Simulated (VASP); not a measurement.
A run of VASP 6.6.1:

Contents of INCAR:

```
SYSTEM = GaSe
ALGO = Normal
EDIFF = 1E-7
EDIFFG = -0.002
ENCUT = 520
GGA = PS
IBRION = 2
ISIF = 3
ISMEAR = 0
IVDW = 12
LASPH = .TRUE.
LCHARG = .FALSE.
LREAL = .FALSE.
LWAVE = .FALSE.
NELM = 60
NSW = 80
PREC = Accurate
PSTRESS = 120.0
SIGMA = 1.0
```

File KPOINTS:

```
k-points
0
G
  12 12 12
  0 0 0
```

Contents of POSCAR:

```
GaSe                                    
1.0
    0.0000000000      2.5808506781      2.5808506781
    2.5808506781     -0.0000000000      2.5808506781
    2.5808506781      2.5808506781      0.0000000000
  Ga              Se            
     1     1
Direct
     0.0000000000000000    0.0000000000000000    0.0000000000000000
     0.5000000000000000    0.5000000000000000    0.5000000000000000
```

Potentials or basis: VASP PAW PBE potentials, release 64 (Ga_d, Se).

Command:

```console
$ cat potpaw_PBE.64/Ga_d/POTCAR potpaw_PBE.64/Se/POTCAR > POTCAR
$ mpirun -np 1 vasp_std > vasp.out
```

Hardware: 1 thread of Intel(R) Xeon(R) Platinum 8488C (Sapphire Rapids) (shared host).

**Question.** How long does it take, and how much memory?

**Answer.** It took 46 s on 1 thread of Intel(R) Xeon(R) Platinum 8488C (Sapphire Rapids), on a shared host, peak memory 0.19 GiB. Counts: scf iterations 31, k points 72, ion steps 5.
